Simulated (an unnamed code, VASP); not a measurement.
# Ni: VASP beside the unnamed code

```
CELL_PARAMETERS angstrom
0.00000 2.43480 2.43480
2.43480 0.00000 2.43480
2.43480 2.43480 0.00000
ATOMIC_POSITIONS crystal
Ni 0.12500 0.12500 0.12500
Ni 0.87500 0.87500 0.87500
```

Alike in both runs: task single point; functional LDA; k mesh 12 × 12 × 12; occupations fermi-dirac, width 0.1 eV; no spin polarisation.

|  | VASP | unnamed code |
| --- | --- | --- |
| version | VASP 6.6.1 | unnamed code |
| potentials or method | VASP PAW LDA potentials, release 64 (Ni) | plane waves (420 eV) with PAW, scalar-relativistic |
| plane-wave cutoff (eV) | 520 | 420 |
| valence electrons in the cell | 20 | 36 |

VASP gave:

```
pressure (GPa) : 5.0
```

What did the unnamed code give for the same quantities?

Pressure (GPa): 5.4.

The two sets of potentials don't hold the same shells in valence. The unnamed code warned: «pseudo_functional_mismatch».

Caveats: the run has no spin polarisation. Spin polarisation is off, so any magnetic state and its effect on volume and gap are missing.

How long it took:

- unnamed code: 0.8 s of wall time on 2 threads of an Intel Xeon 6975P-C (Granite Rapids), started by `dft run input.yaml --threads 2 --pin off --max-ram 5120MiB --backend cpu --events-out ev --progress --plain --runs-dir out`.

Each run was timed once on a host shared with other jobs, which can slow it. A time includes anything else that the run computed. The unnamed code was a development build.
